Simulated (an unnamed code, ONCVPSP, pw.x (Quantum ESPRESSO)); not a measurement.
## Equation-of-state test of one ONCV potential (Th)

* Element: Th (Z = 90)
* Generator: ONCVPSP 4.0.1.1 (patched build)
* Type: optimised norm-conserving Vanderbilt (ONCV)
* Functional: PBE
* Relativity: scalar-relativistic
* Frozen core: [Xe] 4f14 5d10
* Valence charge: 12
* Reference configuration: 6s2 6p6 6d2 7s2
* Partial waves: 6s+7s: rc 2.90 bohr, ncon 5, nbas 10, qcut 5.1 1/bohr, 2 projectors; 6p: rc 2.60 bohr, ncon 3, nbas 6, qcut 6.5 1/bohr, 2 projectors, debl 0.8 Ha; 6d: rc 2.60 bohr, ncon 4, nbas 9, qcut 3.9 1/bohr, local; f scattering state at 0.19 Ha: rc 2.76 bohr, ncon 4, nbas 8, qcut 4.9 1/bohr, 3 projectors, debl 3.5 Ha
* Local potential: the d channel
* Core correction: none

In the p channel the program set the typed energies aside and used -0.857, 0.250 Ha. In the f channel the program set the typed energies aside and used -0.140, 3.360, 6.860 Ha.

Atomic tests: cutoffs needed: 11 Ha and 13 Ha (the cutoffs (Ha) at which the residual kinetic energy of the hardest occupied pseudo-wave falls to 1 and 0.1 mHa per electron) The cutoffs count occupied waves only; projector 3 of the f channel, the hardest unoccupied one, needs 56 Ha at the loose tolerance.; ghost test: no bound ghost flagged; no localised positive-energy state flagged; largest excitation error: -11 meV (all-electron minus pseudo) for 6s2 6p6 6d2 7s0, out of 4 test configurations.

Crystal test: fcc Th in pw.x 7.5, no spin, 11³ k-points, Fermi–Dirac smearing 0.01 Ry, cutoffs 35/140 Ry. The reference is all-electron LAPW (unnamed code) with the same functional, mesh and smearing; V0 and B0 come from Birch–Murnaghan fits to the pressures at five volumes. Errors are pseudo minus all-electron; Δ is the rms difference of the E(V) curves that follow from these fits, minima aligned, over ±6 % about the mean V0. Mesh and smearing are coarse, so the numbers serve the comparison and aren't converged zero-temperature values; the lattice is a test structure that the element need not adopt.

```json
{"V (Å³/atom)": "31.235", "P all-electron (GPa)": "1.76", "P pseudo (GPa)": "0.96"}
{"V (Å³/atom)": "32.057", "P all-electron (GPa)": "0.30", "P pseudo (GPa)": "-0.41"}
{"V (Å³/atom)": "32.879", "P all-electron (GPa)": "-1.02", "P pseudo (GPa)": "-1.65"}
{"V (Å³/atom)": "33.701", "P all-electron (GPa)": "-2.21", "P pseudo (GPa)": "-2.77"}
{"V (Å³/atom)": "34.523", "P all-electron (GPa)": "-3.29", "P pseudo (GPa)": "-3.79"}
```

All-electron: a0 = 5.052 Å (V0 = 32.24 Å³/atom), B0 = 53.1 GPa.

Pseudopotential: mean pressure error (GPa): -0.64; a0 (Å): 5.029; a0 error (%): -0.45; B0 error (%): -2.5; Δ (meV/atom): 5.0.

At the middle volume, how do free energy and pressure move when the wave cutoff is lowered (ecutrho kept at four times it)?

```tsv
cutoff (Ry)	shift of F (meV/atom)	shift of P (GPa)
16	+1653.3	-22.85
21	+256.4	-7.42
28	+7.5	-0.30
```

The run at the middle volume (56 k-points, 7 iterations) took about 13 s on one core of a shared host (Neoverse-N1, 64 threads, 124 GiB, load 57).
